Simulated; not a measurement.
Method: DFT PBE, scalar-relativistic, plane waves, PAW. All cells share a 420 eV cutoff and Γ-centred k meshes spaced about 0.3 Å⁻¹ or finer (0.25 for metals, 2π included). No spin polarisation.

Structures of Nb₃C₅, relaxed with PBE:

#1.

Space group I4/mmm (No. 139). a = 3.235 Å, b = 3.235 Å, c = 15.976 Å, α = 90.00°, β = 90.00°, γ = 90.00°
```json
{"atom": "Nb", "site": "2a", "symmetry": "4/mmm", "x": "0.0000", "y": "0.0000", "z": "0.0000"}
{"atom": "Nb", "site": "4e", "symmetry": "4mm", "x": "0.5000", "y": "0.5000", "z": "0.1418"}
{"atom": "C", "site": "4e", "symmetry": "4mm", "x": "0.0000", "y": "0.0000", "z": "0.1375"}
{"atom": "C", "site": "4e", "symmetry": "4mm", "x": "0.0000", "y": "0.0000", "z": "0.2230"}
{"atom": "C", "site": "2b", "symmetry": "4/mmm", "x": "0.5000", "y": "0.5000", "z": "0.0000"}
```

#2.

Space group Cmcm (No. 63). a = 4.221 Å, b = 10.821 Å, c = 9.765 Å, α = 90.00°, β = 90.00°, γ = 90.00°
```
atom  site  symmetry       x       y       z
  Nb    8f       m.. 0.5000  0.3491  0.4629
  Nb    4c       m2m  0.0000  0.2719  0.2500
   C    8f       m.. 0.0000  0.0730  0.3168
   C    8f       m.. 0.0000  0.3328  0.4578
   C    4c       m2m  0.5000  0.3140  0.2500
```

With PBE the energies per atom relative to #1 are: #2 +187 meV.

Task: What do the differences become with r2SCAN (500 eV) at these PBE geometries?

Result: The order stays #1 < #2.

```
cell   group  coarse PBE screen (meV/atom, to 10)  PBE, fine mesh (meV/atom)  r2SCAN at the PBE cell (meV/atom)  r2SCAN pressure (GPa)  gap PBE (eV)  gap r2SCAN (eV)
  #1  I4/mmm                                    0                          0                                  0                   -1.3          0.00             0.00
  #2    Cmcm                                  170                        187                                166                   -1.3          0.00             0.00
```

Energies count from #1, gaps are read on the mesh, and pressure is positive in compression.

Even the lowest cell shown lies +0.24 eV/atom against the elements' standard structures at this level. Trial moments fell under 0.15 μB along the way in I4/mmm and Cmcm; another start might hold them. Cells relaxed within their symmetry can be saddle points.

Wall times with 8 to 16 atoms in the input, where recorded: PBE single point (2 runs), 48 to 72 s each; r2SCAN single point (2 runs), 97 s to 2.4 min each; PBE cell relaxation (2 runs), 4.3 to 13 min each. They ran on one thread of Arm Neoverse V2. Launch command: `dft run input.yaml --threads 1 --pin off --max-ram 2560MiB --backend cpu --events-out ev --progress --plain --runs-dir out`. This isn't a like-for-like benchmark. The hosts were shared with other jobs. The program was a development build.
